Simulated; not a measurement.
Computed with DFT PBE, scalar-relativistic, plane waves, PAW. Several structures of Zr₂PdS₃ were relaxed, and the powder pattern of one of them was computed from 10° to 70° in 2θ (λ = 1.5406 Å; lines under 1 % are left out).

Cu Kα1 powder pattern (kinematic, no thermal factors).
```
2θ (°)  relative intensity
 11.35                  24
 22.82                   1
 24.46                  12
 27.05                  78
 33.70                  11
 34.52                  35
 34.87                  10
 36.79                  71
 42.08                 100
 42.77                  45
 46.61                   9
 50.14                  44
 51.59                   2
 53.34                  10
 56.56                   2
 57.89                  19
 59.51                   1
 61.78                   4
 62.31                  23
 65.10                   9
 67.98                  22
```

Question: Which structure gives it?
A.

```
Zr Pd S
1.0
     6.43379    0.00000    0.00000
    -3.21689    5.57182    0.00000
     0.00000    0.00000    3.49926
Zr Pd S
2 1 3
Direct
  0.33333 0.66667 0.00000
  0.66667 0.33333 0.00000
  0.00000 0.00000 0.00000
  0.50000 0.00000 0.50000
  0.00000 0.50000 0.50000
  0.50000 0.50000 0.50000
```

B.

```
Zr Pd S
1.0
     3.24316    0.00000    0.00000
     0.00000    3.24316    0.00000
     0.00000    0.00000    9.62922
Zr Pd S
2 1 3
Direct
  0.50000 0.50000 0.31869
  0.50000 0.50000 0.68131
  0.50000 0.50000 0.00000
  0.00000 0.00000 0.81849
  0.00000 0.00000 0.18151
  0.00000 0.00000 0.50000
```

C.

```
Zr Pd S
1.0
     3.63560    0.00000    0.00000
     0.00000    3.63560    0.00000
     0.00000    0.00000    7.78744
Zr Pd S
2 1 3
Cartesian
  1.8178 0.0000 2.1664
  0.0000 1.8178 5.6210
  1.8178 1.8178 0.0000
  0.0000 0.0000 0.0000
  1.8178 0.0000 4.8822
  0.0000 1.8178 2.9052
```

Answer: C. Its strongest line, at 2θ = 42.08°, has d = λ/(2 sin θ) = 2.145 Å and is the (1 1 2) reflection of the conventional P-4m2 cell with a = 3.636 Å, c = 7.787 Å. The others have their strongest lines at 38.0° (A); 39.5° (B).

The cells needn't be stable.
